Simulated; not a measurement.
**Relaxing osmium (simple cubic)**

Theory: DFT, r2SCAN, plane waves (500 eV) with PAW, scalar-relativistic. (PAW data from PBE, frozen cores regenerated.)

k-point mesh 13×13×13, Fermi-Dirac smearing 0.1 eV, no spin polarisation. Cell and atoms relax.

Starting structure:

```xyz
1
Lattice="2.4723 0.0000 0.0000 0.0000 2.4723 0.0000 0.0000 0.0000 2.4723" Properties=species:S:1:pos:R:3 pbc="T T T"
Os    0.0000    0.0000    0.0000
```

What cell does the relaxation end in?

Pm-3m with a = 2.539 Å; 16.38 Å³ per atom against 15.11 at the start (8.4 %).

How much energy does the relaxation gain?

103.6 meV per atom.

Path of the relaxation (the plane waves are chosen anew near the end, which can shift the energy a little):

```csv
step,E − E(final) (meV/atom),V (Å³/atom),P (GPa),max force (eV/Å)
0,103.57,15.111,28.23,0.000
1,56.55,17.430,-15.69,0.000
2,2.37,16.524,-2.56,0.000
3,1.07,16.377,0.00,0.000
4,0.00,16.377,0.02,0.000
```

Cost: the r2SCAN relaxation behind this took 17 s of wall time on one thread of Intel Xeon Platinum 8259CL (Skylake/Cascade Lake). The host was shared, so the time is rough. The program was a development build.
